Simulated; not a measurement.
# Ti2CS, relaxed

Aim: in Ti2CS, a strained cell with displaced atoms, relax cell and atoms at 20 GPa, then read levels, charges and fields where it ends.

All numbers below are computed with an electronic-structure code (DFT, r2SCAN, collinear spin, plane waves, PAW).

### 1 The cell

Cell: a = 3.235 Å, b = 3.317 Å, c = 11.767 Å, α = 86.31°, β = 87.67°, γ = 60.16°. First neighbours, in Å: Ti1: 3 C at 2.15 to 2.32, 3 S at 2.56 to 2.68; Ti2: 3 C at 2.15 to 2.29, 3 S at 2.51 to 2.69; Ti3: 3 C at 2.15 to 2.29, 3 S at 2.53 to 2.65; Ti4: 3 C at 2.20 to 2.27, 3 S at 2.49 to 2.72; C5: 6 Ti at 2.15 to 2.32; C6: 6 Ti at 2.15 to 2.29; S7: 6 Ti at 2.53 to 2.68; S8: 6 Ti at 2.49 to 2.72.

Coordinates:

```xyz
8
Lattice="1.6018 2.8103 0.0670 -1.6825 2.8569 0.1077 -0.1419 0.3518 11.7613" Properties=species:S:1:pos:R:3 pbc="T T T"
Ti   -0.0534    1.9113    1.2216
Ti   -0.0570    3.9848    7.1887
Ti   -0.0900    1.9745    4.7569
Ti   -0.2072    4.1358   10.7145
C    -0.0851    5.5895    0.2016
C    -1.6990    3.0096    6.0046
S    -0.0857    3.8543    3.0655
S    -0.0964    2.1354    8.8805
```

The first density is read from a saved solution for the starting cell.

### 2 Relaxing

input.yaml

```yaml
crystal:
  lattice:
    - [1.601752, 2.810292, 0.066993]
    - [-1.682478, 2.856899, 0.107654]
    - [-0.14187, 0.351813, 11.761251]
  atoms:
    - { symbol: Ti, position: [0.327233, 0.334943, 0.098939] }
    - { symbol: Ti, position: [0.690991, 0.641021, 0.601418] }
    - { symbol: Ti, position: [0.321404, 0.325756, 0.399639] }
    - { symbol: Ti, position: [0.666157, 0.681401, 0.900966] }
    - { symbol: C, position: [0.984552, 0.987682, 0.00249] }
    - { symbol: C, position: [0.012489, 0.979419, 0.501505] }
    - { symbol: S, position: [0.665614, 0.663468, 0.25078] }
    - { symbol: S, position: [0.34148, 0.319158, 0.750196] }
kpoints:
  mp_grid: { grid: [6, 6, 2], shift: [0.0, 0.0, 0.0] }
magnetization:
  spin_polarized: true
scf:
  occupations: { method: gaussian, width: 0.1337 }
  lower_state_search: "off"
hamiltonian:
  pseudopotentials: { kind: paw }
  xc: r2scan
basis:
  ecutwfc: 500
  fft_grid_basis: typed
relax:
  max_steps: 60
  cell: { p_target: 20.0 }
output:
  forces: true
  stress: true
  eigenvalues: true
  populations: true
  elf: true
  write_potential: true
  volumetric_format: npy
  dos:
    e_range: [-12, 8]
    de: 0.05
    projected: { site_lists: { C: [C], S: [S], Ti: [Ti] } }
  bader: false
checkpoint:
  read: saved_state
```

The run is started by

```bash
$ dft run input.yaml --threads 2 --pin off --max-ram 4096MiB --backend cpu --events-out ev --progress --plain --runs-dir out
```

The program printed, cut to the lines that bear on the results:

```text
Warning: RAYON_NUM_THREADS=2 ignored (pool sized by the plan → 2); use --threads N
band count auto-derived: 46 (N_el = 68.0; filled up to band 34; 42 by the electrons, moments and atoms)
[...]
Pseudopotentials: kind: paw
Pseudopotential: Ti, paw, valence charge 12, recommended cutoff 500 eV (meta_gga), Ti.paw
Pseudopotential: C, paw, valence charge 4, recommended cutoff 500 eV (meta_gga), C.paw
Pseudopotential: S, paw, valence charge 6, recommended cutoff 500 eV (meta_gga), S.paw
Functional definition: r2SCAN
[...]
Crystal: 8 atoms, lattice volume = 109.314 Å³
Basis set: ecut = 500 eV, 2745 PW (Γ), exchange–correlation on 96×100×360 points (64 copies of the dense FFT grid, shifted against one another)
Bands: 46, of which v1, the nominal top of the filled ones, is band 34 counted from 1 (33 counted from 0)
Symmetry: 1 space group operations
Space group: P1 (ITA 1), of the structure as read, at distance tolerance 4.8e-5 Å
k-points: 40 of 72 (time reversal used)
[...]
SCF iter   1: F=-12343.142052 eV  HF=-12343.113413 eV  |F-HF|=2.86e-2  |Δ(HF+E_count)|=         —  Δρ=1.03e-3 (↑1.03e-3 ↓1.03e-3)  dr2=1.08e-3  dr2_τ=1.72e-3  dr2_m=0.00e0  M=0.000 μB ∫|m|=0.000 μB  β_m=0.30  ethr=1.76e-6  ⟨swp⟩=2.5  Hψ=10483  notcnv=0
[...]
spin=Collinear: Kerker preconditioning applied to the charge; magnetization (m = ρ↑ − ρ↓) channel mixes plain (no charge-response kernel on spin).
[...]
relax step   1: F+E_penalty+E_count = -12343.14381346 eV  Δ(F+E_penalty+E_count) = +0.000e0 eV  max|allowed force component| = 9.549e-1 eV/Å  Δτ_max = 0.0000 Å  P = -14.252 GPa  Ω = 109.314 Å³  (9 SCF iters, dr2 threshold 1.00e-7 eV, accepted)
[...]
relax step   2: F+E_penalty+E_count = -12343.81327193 eV  Δ(F+E_penalty+E_count) = -6.695e-1 eV  max|allowed force component| = 6.902e-1 eV/Å  Δτ_max = 0.0307 Å  P = +3.435 GPa  Ω = 98.300 Å³  energy of the carried Pulay correction = +4.917e-3 eV  (11 SCF iters, dr2 threshold 8.00e-7 eV, accepted)
[...]
spin=Collinear: Kerker preconditioning applied to the charge; magnetization (m = ρ↑ − ρ↓) channel mixes plain (no charge-response kernel on spin).
[...]
SCF iter   4: F=-12343.411740 eV  HF=-12343.414609 eV  |F-HF|=2.87e-3  |Δ(HF+E_count)|=   1.28e-3  Δρ=8.18e-4 (↑8.18e-4 ↓8.18e-4)  dr2=5.33e-3  dr2_τ=4.15e-5  dr2_m=0.00e0  M=0.000 μB ∫|m|=0.000 μB  β_m=0.75  ethr=2.41e-5  ⟨swp⟩=1.9  Hψ=2513  notcnv=0  defer=1
```

### 3 The log goes on

The log, continued:

```text
SCF iter   5: F=-12343.411639 eV  HF=-12343.414340 eV  |F-HF|=2.70e-3  |Δ(HF+E_count)|=   2.69e-4  Δρ=5.59e-4 (↑5.59e-4 ↓5.59e-4)  dr2=3.29e-3  dr2_τ=2.68e-5  dr2_m=0.00e0  M=0.000 μB ∫|m|=0.000 μB  β_m=0.73  ethr=6.17e-6  ⟨swp⟩=2.0  Hψ=2379  notcnv=0  defer=1
SCF iter   6: F=-12343.413918 eV  HF=-12343.414215 eV  |F-HF|=2.96e-4  |Δ(HF+E_count)|=   1.25e-4  Δρ=2.63e-4 (↑2.63e-4 ↓2.63e-4)  dr2=4.76e-4  dr2_τ=5.63e-6  dr2_m=0.00e0  M=0.000 μB ∫|m|=0.000 μB  β_m=0.74  ethr=3.81e-6  ⟨swp⟩=2.0  Hψ=2114  notcnv=0  defer=1
SCF iter   7: F=-12343.414169 eV  HF=-12343.414213 eV  |F-HF|=4.40e-5  |Δ(HF+E_count)|=   1.87e-6  Δρ=1.05e-4 (↑1.05e-4 ↓1.05e-4)  dr2=7.23e-5  dr2_τ=7.02e-7  dr2_m=0.00e0  M=0.000 μB ∫|m|=0.000 μB  β_m=0.77  ethr=5.51e-7  ⟨swp⟩=2.0  Hψ=2210  notcnv=0  defer=1
SCF iter   8: F=-12343.414205 eV  HF=-12343.414216 eV  |F-HF|=1.06e-5  |Δ(HF+E_count)|=   2.78e-6  Δρ=4.92e-5 (↑4.92e-5 ↓4.92e-5)  dr2=1.62e-5  dr2_τ=2.04e-7  dr2_m=0.00e0  M=0.000 μB ∫|m|=0.000 μB  β_m=0.74  ethr=8.37e-8  ⟨swp⟩=2.0  Hψ=2229  notcnv=0  defer=1
SCF iter   9: F=-12343.414216 eV  HF=-12343.414216 eV  |F-HF|=1.15e-7  |Δ(HF+E_count)|=   4.15e-7  Δρ=1.63e-5 (↑1.63e-5 ↓1.63e-5)  dr2=1.21e-6  dr2_τ=1.79e-8  dr2_m=0.00e0  M=0.000 μB ∫|m|=0.000 μB  β_m=0.87  ethr=1.87e-8  ⟨swp⟩=2.0  Hψ=2243  notcnv=0  defer=1
SCF iter  10: F=-12343.414216 eV  HF=-12343.414216 eV  |F-HF|=2.59e-7  |Δ(HF+E_count)|=   4.45e-7  Δρ=7.48e-6 (↑7.48e-6 ↓7.48e-6)  dr2=3.61e-7  dr2_τ=3.78e-9  dr2_m=0.00e0  M=0.000 μB ∫|m|=0.000 μB  ethr=9.26e-10  ⟨swp⟩=12.7  Hψ=12464  notcnv=0
SCF 3 converged in 10 iterations: F = -12343.414216 eV  dr2 = 3.61e-7
relax step   3: F+E_penalty+E_count = -12343.41421614 eV  Δ(F+E_penalty+E_count) = +3.991e-1 eV  max|allowed force component| = 1.394e-1 eV/Å  Δτ_max = 0.0454 Å  P = +21.897 GPa  Ω = 90.639 Å³  energy of the carried Pulay correction = +8.658e-3 eV  (10 SCF iters, dr2 threshold 8.00e-7 eV, accepted)
[... 14 lines left out ...]
relax step   4: F+E_penalty+E_count = -12343.51039435 eV  Δ(F+E_penalty+E_count) = -9.618e-2 eV  max|allowed force component| = 4.494e-2 eV/Å  Δτ_max = 0.0181 Å  P = +19.782 GPa  Ω = 91.344 Å³  energy of the carried Pulay correction = +8.301e-3 eV  (8 SCF iters, dr2 threshold 8.00e-7 eV, accepted)
[... 11 lines left out ...]
relax step   5: F+E_penalty+E_count = -12343.50319887 eV  Δ(F+E_penalty+E_count) = +7.195e-3 eV  max|allowed force component| = 8.164e-3 eV/Å  Δτ_max = 0.0012 Å  P = +19.985 GPa  Ω = 91.285 Å³  energy of the carried Pulay correction = +8.331e-3 eV  (6 SCF iters, dr2 threshold 4.09e-7 eV, accepted)
[... 15 lines left out ...]
relax step   6: F+E_penalty+E_count = -12343.49688313 eV  Δ(F+E_penalty+E_count) = +6.316e-3 eV  max|allowed force component| = 8.004e-3 eV/Å  Δτ_max = 0.0000 Å  P = +19.954 GPa  Ω = 91.285 Å³  stress off target by 6.49e-2 GPa  SCF on the basis re-selected at this cell (its energy is not comparable with the rows above)  (9 SCF iters)
[... 12 lines left out ...]
relax step   7: F+E_penalty+E_count = -12343.49539576 eV  Δ(F+E_penalty+E_count) = +1.487e-3 eV  max|allowed force component| = 1.106e-4 eV/Å  Δτ_max = 0.0002 Å  P = +20.000 GPa  Ω = 91.273 Å³  energy of the carried Pulay correction = +5.405e-6 eV  (7 SCF iters, dr2 threshold 1.05e-8 eV, accepted)
iter 1 solved again at ethr=3.01e-8 eV; its pass at ethr=3.10e-3 eV (dr2=2.05e-5 eV) is discarded
SCF iter   1: F=-12343.495384 eV  HF=-12343.495384 eV  |F-HF|=7.46e-10  |Δ(HF+E_count)|=         —  Δρ=7.85e-7 (↑7.85e-7 ↓7.85e-7)  dr2=1.22e-9  dr2_τ=2.39e-10  dr2_m=0.00e0  M=0.000 μB ∫|m|=0.000 μB  β_m=0.30  ethr=3.01e-8  ⟨swp⟩=3.2  Hψ=12214  notcnv=0
eigensolver tolerance schedule: the retry pair's looser diagonalisation over-reported the residual by 16762.60 of it (diagonalisation noise at 0.19 of the residual, at the tolerance the schedule requests for it); recorded, not acted on — ethr = c·dr2/N_el stays at c = 1.0e-1
preconditioner: auto → Kerker (q_TF=auto, 2.598 Å⁻¹)  [metal: Δε(μ)=0.029 eV  Ē_g=8.455 eV  σ=0.134 eV  W_gap=0.12  n_scr=26 (ndim 8)  ℏωp=23.3 eV  f_vac=0.000  D(μ)=1.21/eV (n_scr^D=4)]
spin=Collinear: Kerker preconditioning applied to the charge; magnetization (m = ρ↑ − ρ↓) channel mixes plain (no charge-response kernel on spin).
SCF iter   2: F=-12343.495383 eV  HF=-12343.495383 eV  |F-HF|=4.66e-10  |Δ(HF+E_count)|=   8.53e-7  Δρ=5.92e-7 (↑5.92e-7 ↓5.92e-7)  dr2=6.88e-10  dr2_τ=3.10e-11  dr2_m=0.00e0  M=0.000 μB ∫|m|=0.000 μB  β_m=0.57  ethr=1.79e-12  ⟨swp⟩=3.5  Hψ=3881  notcnv=0
SCF iter   3: F=-12343.495383 eV  HF=-12343.495383 eV  |F-HF|=1.49e-10  |Δ(HF+E_count)|=  4.04e-10  Δρ=3.27e-7 (↑3.27e-7 ↓3.27e-7)  dr2=2.89e-10  dr2_τ=8.61e-12  dr2_m=0.00e0  M=0.000 μB ∫|m|=0.000 μB  β_m=0.79  ethr=1.01e-12  ⟨swp⟩=2.1  Hψ=2106  notcnv=0
SCF iter   4: F=-12343.495383 eV  HF=-12343.495383 eV  |F-HF|=3.27e-11  |Δ(HF+E_count)|=  2.15e-10  Δρ=1.10e-7 (↑1.10e-7 ↓1.10e-7)  dr2=8.17e-11  dr2_τ=1.44e-12  dr2_m=0.00e0  M=0.000 μB ∫|m|=0.000 μB  β_m=0.76  ethr=1.00e-12  ⟨swp⟩=2.6  Hψ=2524  notcnv=0
SCF iter   5: F=-12343.495383 eV  HF=-12343.495383 eV  |F-HF|=2.00e-11  |Δ(HF+E_count)|=  9.09e-12  Δρ=5.55e-8 (↑5.55e-8 ↓5.55e-8)  dr2=2.82e-11  dr2_τ=3.09e-13  dr2_m=0.00e0  M=0.000 μB ∫|m|=0.000 μB  ethr=1.00e-12  ⟨swp⟩=5.8  Hψ=6796  notcnv=0
SCF 8 converged in 5 iterations: F = -12343.495383 eV  dr2 = 2.82e-11
relax step   8: F+E_penalty+E_count = -12343.49538272 eV  Δ(F+E_penalty+E_count) = +1.303e-5 eV  max|allowed force component| = 1.104e-4 eV/Å  Δτ_max = 0.0000 Å  P = +20.000 GPa  Ω = 91.273 Å³  stress off target by 9.80e-4 GPa  SCF on the basis re-selected at this cell (its energy is not comparable with the rows above)  (5 SCF iters)
basis re-selected at this cell: Δ(F+E_penalty+E_count) = +1.303e-5 eV, ΔP = -0.000 GPa vs the last step (what re-selecting the basis moved, of the pressure what is left beyond the Pulay correction that the steps carried, after the strain that the cell walked since its last selection, with what the two solves' SCF thresholds leave and, on support functions, any second-order correction that the steps lacked; it is no measure of the basis error at this ecutwfc). This SCF's stress stands 9.80e-4 GPa from its target on what of the cell is left free (relax.cell.stress_tol is 5.00e-2 GPa) and its largest allowed force component is 1.10e-4 eV/Å (relax.f_tol is 1.00e-2 eV/Å): within both
SCF converged after 5 iterations
Magnetization: 0.0000 μB (34.0000 up, 34.0000 down)
Absolute magnetization: 0.0000 μB (∫|ρ↑−ρ↓|)
Spin contamination: 0.0000 ħ² per cell (⟨S²⟩ above its minimum at these occupations)
Per-site moments (μB) at R_I (Å): [(0.0, 0.8668822877631381), (0.0, 0.8668852709553476), (0.0, 0.8668870022753283), (0.0, 0.8668868497568674), (0.0, 0.8668822877631381), (0.0, 0.8668852709553476), (0.0, 1.0012391283890834), (0.0, 1.0012388604198004)]
Free energy (F): -12343.495383 eV
Harris-Foulkes:  -12343.495383 eV  (|F-HF|=2.00e-11)
Internal energy: -12343.484580 eV  (E = F + TS)
E sigma→0 (E₀):  -12343.489982 eV
Entropy (-TS):   -0.010802 eV (-1.350 meV/atom)
Fermi energy:    15.927780 eV
--- Per-component energies (eV) ---
  E_band       = -441.724288
  E_kinetic    = 1515.927519
  E_local      = -3379.159138  (includes V_loc(G=0)·N_el)
  E_nonlocal   = 133.818391
  E_hartree    = 1426.225370
  E_xc         = -666.156439
  E_vxc        = -873.201399  (∫ρ·V_xc dr)
  E_paw        = -5647.743967  (= ΣΔE_a)
  E_vpaw       = -743.971874  (= ΣTr[D̂ρ^β])
  E_aug_tail   = 0.000370  (compensation charges beyond the density's cutoff)
  E_vtau       = 52.411239  (kinetic-family band-sum trace: ∫τ·v_τ [+ j·A + Jᵃ·Aᵃ] dr)
  E_ewald      = -5725.113775
  E_core_change = -1.282910  (= ΣΔE_core)
  E_smearing   = -0.010802  (= −TS)
  E_closure    = -0.000000  (closes the sum)
  Σ components = -12343.495383   (vs F -12343.495383, Δ=0.00e0)
--- Forces (eV/Å), atoms counted from 1 ---
  atom   1  Ti    -0.00002200     0.00006837     0.00000530
  atom   2  Ti     0.00000929    -0.00000452    -0.00000989
  atom   3  Ti    -0.00002529    -0.00002842     0.00006350
  atom   4  Ti     0.00000518     0.00004470     0.00005412
  atom   5  C      0.00001470    -0.00011911    -0.00004784
  atom   6  C      0.00001877     0.00000643    -0.00006841
  atom   7  S      0.00001306    -0.00002447     0.00001438
  atom   8  S     -0.00000445    -0.00001246    -0.00000044
  max |Σ_I F_I| component: 6.95e-5 eV/Å
--- Stress (GPa, compression-positive) ---
       19.999026       0.000041       0.000033
        0.000041      20.000321       0.000000
        0.000033       0.000000      19.999303
  P = ⅓ Tr σ = 19.9995 GPa (199.995 kbar)
--- Band table (eV; the first three rows and the last of 80) ---
  k-point 0 ↑: bands = ["-43.4531", "-43.4465", "-43.3606", "-43.3538", "-19.0300", "-18.9333", "-18.5888", "-18.5194", "-18.5194", "-18.5120", "-18.5120", "-18.4848", "-18.4510", "-18.4509", "-18.4435", "-18.4435", "-0.7229", "-0.4707", "3.2892", "4.1439", "8.0294", "10.6152", "10.7736", "11.8244", "11.8245", "12.5333", "12.5334", "13.3520", "13.3521", "13.9666", "15.3671", "15.3671", "15.6569", "15.9329", "15.9330", "16.1574", "16.1574", "17.0232", "17.0232", "17.2265", "17.6433", "17.6433", "18.3823", "18.3823", "18.5608", "19.2920"]
  k-point 1 ↑: bands = ["-43.4499", "-43.4499", "-43.3571", "-43.3571", "-18.9872", "-18.9872", "-18.5313", "-18.5313", "-18.5159", "-18.5159", "-18.5159", "-18.5159", "-18.4470", "-18.4470", "-18.4470", "-18.4470", "-0.6036", "-0.6036", "3.6870", "3.6870", "8.8994", "8.8994", "12.0689", "12.0689", "12.0689", "12.0689", "12.6668", "12.6668", "14.2600", "14.2600", "14.2600", "14.2600", "16.0932", "16.0932", "16.0932", "16.0932", "16.5311", "16.5311", "18.0344", "18.0345", "18.0345", "18.0345", "18.1654", "18.1654", "18.1654", "18.1654"]
  k-point 2 ↑: bands = ["-43.4365", "-43.4301", "-43.3548", "-43.3483", "-18.9949", "-18.9092", "-18.6804", "-18.6365", "-18.5541", "-18.5463", "-18.5432", "-18.5162", "-18.5158", "-18.4616", "-18.4574", "-18.4495", "-0.2981", "-0.1179", "3.6850", "4.2404", "8.5507", "9.9095", "11.1451", "11.3275", "11.7935", "11.9541", "12.6580", "12.7962", "12.9255", "12.9952", "13.3063", "14.1689", "15.2864", "15.5593", "16.4973", "16.8696", "16.9255", "16.9478", "17.2152", "17.6474", "17.7476", "18.3896", "18.5195", "18.5746", "18.7008", "19.3756"]
  k-point 39 ↓: bands = ["-43.3746", "-43.3746", "-43.3434", "-43.3434", "-18.9688", "-18.9688", "-18.9068", "-18.9068", "-18.6410", "-18.6410", "-18.6389", "-18.6389", "-18.5387", "-18.5387", "-18.4860", "-18.4860", "1.2850", "1.2850", "4.8043", "4.8043", "7.9173", "7.9173", "9.9355", "9.9355", "11.3461", "11.3462", "11.7728", "11.7729", "12.5093", "12.5094", "13.3604", "13.3604", "13.9690", "13.9690", "18.1122", "18.1122", "18.1574", "18.1575", "18.5193", "18.5193", "18.5954", "18.5954", "19.0105", "19.0105", "19.3596", "19.3596"]
--- Relaxed structure (6 steps of the walk, 6 accepted, 2 SCFs on fresh bases) ---
  F+E_penalty+E_count = -12343.49538272 eV   max|allowed force component| = 1.104e-4 eV/Å   (the final SCF, on the basis selected at the relaxed cell)
  cell:  # Å, volume = 91.2729 Å³
    - [1.5519137332220527, 2.687983615624903, 0.0003187138086619898]
    - [-1.5519147756791365, 2.687983975595573, 0.0005080127286251346]
    - [0.0006656889947795896, -0.0016808010966254394, 10.939998577898324]
  atoms:
    - { symbol: Ti, position: [0.33457302019549073, 0.32493825556766537, 0.1010922932966323] }
    - { symbol: Ti, position: [0.6679062573135547, 0.6582725575982651, 0.6010924641167152] }
    - { symbol: Ti, position: [0.3345739768474936, 0.3249393198038922, 0.4003907282489758] }
    - { symbol: Ti, position: [0.6679062237135995, 0.6582723641770901, 0.9003906948020284] }
    - { symbol: C, position: [1.0012405954190144, 0.9916068411575886, 0.0007417408210356448] }
    - { symbol: C, position: [0.0012397347548947695, 0.9916062455389186, 0.5007419331106098] }
    - { symbol: S, position: [0.6679071958633137, 0.658273590575258, 0.2507415120755506] }
    - { symbol: S, position: [0.33457299589263884, 0.32493882558132225, 0.7507416335284522] }
--- Löwdin populations: 8 sites ---
  site symbol       q [e]    m [muB]
     0     Ti     11.3398     0.0000
     1     Ti     11.3398     0.0000
     2     Ti     11.3398     0.0000
     3     Ti     11.3398     0.0000
     4      C      4.8622     0.0000
     5      C      4.8622     0.0000
     6      S      6.2694     0.0000
     7      S      6.2694     0.0000
  spilling = 0.005556 (of n_electrons = 68.000000)
```

Wall time 4 min (2 threads of Arm Neoverse V1, shared host); peak memory 0.76 GiB.

The steps of the relaxation:

```
step  energy from step 1 (eV/cell)  largest force component (eV/Å)  pressure (GPa)  volume (Å³)
   1                        0.0000                          0.9549          -14.25       109.31
   2                       -0.6695                          0.6902            3.44        98.30
   3                       -0.2704                          0.1394           21.90        90.64
   4                       -0.3666                          0.0449           19.78        91.34
   5                       -0.3594                          0.0082           19.99        91.28
   6                       -0.3531                          0.0080           19.95        91.28
   7                       -0.3516                          0.0001           20.00        91.27
   8                       -0.3516                          0.0001           20.00        91.27
```

Step 1 is the start. Steps 6, 8 repeat the geometry before on a plane-wave basis chosen anew for that cell, so the energy can jump there without any move; the table keeps such jumps.

| input's cell | before | after | change |
| --- | --- | --- | --- |
| a (Å) | 3.235 | 3.104 | -4.1 % |
| b (Å) | 3.317 | 3.104 | -6.4 % |
| c (Å) | 11.767 | 10.940 | -7.0 % |
| α (°) | 86.31 | 90.00 | +3.69° |
| β (°) | 87.67 | 90.00 | +2.33° |
| γ (°) | 60.16 | 60.00 | -0.16° |
| volume (Å³/atom) | 13.66 | 11.41 | -16.5 % |

The atom that moved most is Ti4, by 0.07 Å, apart from the change of the cell.

At a target of 20 GPa the walk lowers the enthalpy E + PV, so the energy alone may rise.

### 4 States by energy

States per cell by energy window, from dos.tsv and pdos.tsv (tetrahedra; eV from the Fermi level):

```
from    to  total   C p   S p  Ti d
-8.0  -7.0   2.17  0.11  1.42  0.38
-7.0  -6.0   3.47  0.35  1.98  0.67
-6.0  -5.0   2.43  0.18  1.51  0.54
-5.0  -4.0   5.43  1.61  1.77  1.67
-4.0  -3.0   7.83  3.25  1.27  2.99
-3.0  -2.0   2.39  0.79  0.68  0.86
-2.0  -1.0   1.40  0.12  0.19  1.03
-1.0   0.0   2.80  0.10  0.10  2.46
 0.0   1.0   2.40  0.08  0.10  2.12
 1.0   2.0   5.31  0.20  0.27  4.57
```

The bands computed are complete only to about 2.2 eV above the Fermi level.

### 5 Charges

By element, from the tables in the log (a charge is positive for electrons lost): Löwdin charges also hold the electrons that the projection spills.

```
element  atoms  Löwdin charge (e)
     Ti      4              +0.66
      C      2              -0.86
      S      2              -0.27
```

The Löwdin projection spills 0.6 % of the electrons and depends on the orbitals chosen; where it disagrees with Bader's partition, neither is an observable.

### 6 Fields in real space

Maps in the plane spanned by a and b at height 0.601 along c (axes of the input's cell), one cell: a runs left to right (9 points from zero), b bottom to top (9 points), 60° apart. These are the smooth PAW fields, not the true ones near the nuclei.

Valence density. Ten steps from '0' (0.16 e/Å³) to '9' (10.10 e/Å³), finer at the low end (step k begins (100^(k/10) - 1)/99 of the way up):
```
221367631
111379973
200269996
300037997
300003676
200000233
100000011
110000011
211122111
```

ELF. Ten even steps from '0' (0.01) to '9' (0.66):
```
883289723
373296692
133185068
212139459
202203898
112321132
332222332
863111368
983122138
```

Atoms within 0.2 Å of the plane, in fractions of a and b: Ti at (0.67, 0.66).

At the density minimum on some short contacts:

```
contact  length (Å)  minimum at (fraction)  density (e/Å³)   ELF
 Ti1–C5       2.102                   0.50           0.565  0.25
 Ti1–S7       2.427                   0.45           0.399  0.17
```

### 7 Outcome

```
                                                 quantity                                                                       value
                                                    moves                                                                           5
                                             largest move                                                                0.07 Å (Ti4)
                     space group (0.01 Å), before / after                                                               P1 / P6_3/mmc
                                                     cell  a = 3.104 Å, b = 3.104 Å, c = 10.940 Å, α = 90.00°, β = 90.00°, γ = 60.00°
                                                   volume                                                     11.41 Å³/atom (-16.5 %)
                                      pressure at the end                                                                   20.00 GPa
                                                character                                                                       metal
density of states, mean within 0.25 eV of the Fermi level                                                        0.59 per eV per cell
                                                  moments                                                                        none
```

**Reading.** The volume shrank by 16.5 %, and the largest move of an atom is 0.07 Å apart from the change of the cell. Within 0.01 Å the space group went from P1 to P6_3/mmc. It is a metal; within 0.25 eV of the Fermi level the density of states averages 0.59 per eV per cell, mostly Ti d (91 %). No moment forms.

Limits of this run: an input typed no starting moments; the k mesh is coarse for a cell without a gap.
